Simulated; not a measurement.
**H started midway between two neighbours in corundum Al2O3, 121 atoms, charge +1**

All numbers come from an electronic-structure code (PAW, plane waves, no spin–orbit coupling) at the single k point (¼, ¼, ¼) without its symmetry partners. The atoms were relaxed with PBEsol in a fixed cell; other functionals are single points on those atoms unless said otherwise. The valence top and gap of the host come from its small cell on a dense mesh, with the band extrema sought between the mesh points, lined up by the mean potential, PBEsol gap 6.03 eV, HSE06 (atoms relaxed with HSE06) gap 7.99 eV. The charge correction uses an assumed dielectric constant of 10.

Cell: a = 9.548 Å, b = 9.548 Å, c = 13.014 Å, α = 90.00°, β = 90.00°, γ = 120.00°.

Nearest atoms after relaxation, from the placed atom (for vacancies from the middle of the vacant sites): O at 1.02 Å, O at 1.67 Å, Al at 2.02 Å, Al at 2.12 Å, O at 2.16 Å, O at 2.29 Å, Al at 2.33 Å, Al at 2.42 Å.

Chemical potentials μ are those of reference phases of the elements at zero temperature by the same functional (the usual solids, diamond for C, grey Sn, and the molecules H2, N2, O2, F2, Cl2, Br2 and S8).

| functional | E(defect) − E(host) − Σ nμ + q·E_VBM (eV) | monopole (eV) | alignment (eV) | formation energy at E_F = VBM (eV) | moment (μB) | wall time, shared host |
| --- | --- | --- | --- | --- | --- | --- |
| PBEsol | -1.62 | 0.19 | 0.00 | -1.43 | 0 (no spin) | 13 s on NVIDIA GB200 (relaxation) |

Task: Estimate the formation energy and moment that HSE06 (atoms relaxed with HSE06) gives on these atoms.

Result: -2.37 eV at E_F = VBM (-2.56 eV before the monopole term 0.19 eV and the alignment 0.00 eV), moment 0 (no spin).

HSE06 (atoms relaxed with HSE06) one-electron levels near the gap (the ten most localised at most), from the host's valence top, not corrected for the charge's images:

```csv
level (eV),spin,filling,atoms sharing it,element of the atom with most weight
-0.24,both,2.00,57.4,spread
-0.23,both,2.00,71.6,spread
-0.21,both,2.00,59.3,spread
-0.15,both,2.00,65.1,spread
-0.15,both,2.00,65.9,spread
-0.13,both,2.00,69.2,spread
-0.05,both,2.00,66.0,spread
```

All elements are taken at their own reference at once; growth conditions shift these energies, within the limits that competing phases set.

One k point and a cell of this size can leave errors of several tenths of an eV in such numbers.
